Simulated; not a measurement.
Level of theory: DFT PBE, scalar-relativistic, plane waves, PAW. All cells share a 420 eV cutoff and Γ-centred k meshes spaced at most about 0.3 Å⁻¹ (about 0.25 or finer for metals, 2π included). No spin polarisation.

These are static total energies at zero pressure.

Compare these two cells of AlB2Ru2, each relaxed at this level.

1.

Space group P-3m1 (No. 164). a = 3.703 Å, b = 3.703 Å, c = 4.797 Å, α = 90.00°, β = 90.00°, γ = 120.00°
```json
{"atom": "Al", "site": "1a", "symmetry": "-3m.", "x": "0.0000", "y": "0.0000", "z": "0.0000"}
{"atom": "B", "site": "2d", "symmetry": "3m.", "x": "0.3333", "y": "0.6667", "z": "0.2374"}
{"atom": "Ru", "site": "2d", "symmetry": "3m.", "x": "0.3333", "y": "0.6667", "z": "0.6946"}
```

2.

Space group P6mm (No. 183). a = 2.901 Å, b = 2.901 Å, c = 8.114 Å, α = 90.00°, β = 90.00°, γ = 120.00°
| atom | site | symmetry | x | y | z |
| --- | --- | --- | --- | --- | --- |
| Al | 1a | 6mm | 0.0000 | 0.0000 | 0.9545 |
| B | 2b | 3m. | 0.3333 | 0.6667 | 0.7524 |
| Ru | 1a | 6mm | 0.0000 | 0.0000 | 0.5504 |
| Ru | 1a | 6mm | 0.0000 | 0.0000 | 0.2578 |

**Question.** Which is lower in energy, and by how much?

**Answer.** Cell 1 is lower, by 0.50 eV/atom. Cell 1 has space group P-3m1 (No. 164), 11.4 Å³/atom and no gap on its mesh; cell 2 has space group P6mm (No. 183), 11.8 Å³/atom and no gap. Counting B atoms around Al and Ru (those within 1.25 times the shortest such distance or 1.15 times the sum of covalent radii, 1.27 where that leaves under three; a plus sign parts nearer from farther groups; the shortest distance is added where it exceeds 1.18 times the sum of covalent radii; a slash parts the counts of unlike sites), cell 1 has Al 6 from 2.4 Å, Ru 4+1 and cell 2 has Al 6, Ru 6/12+12 from 4.3 Å. Cell 2 holds B–B nets (shortest 1.67 Å); in cell 1 the shortest B–B distance is 3.12 Å. The denser one is the lower, and pressure would at first widen the difference. Both come from invented guesses.

Cells relaxed within their symmetry can be saddle points.
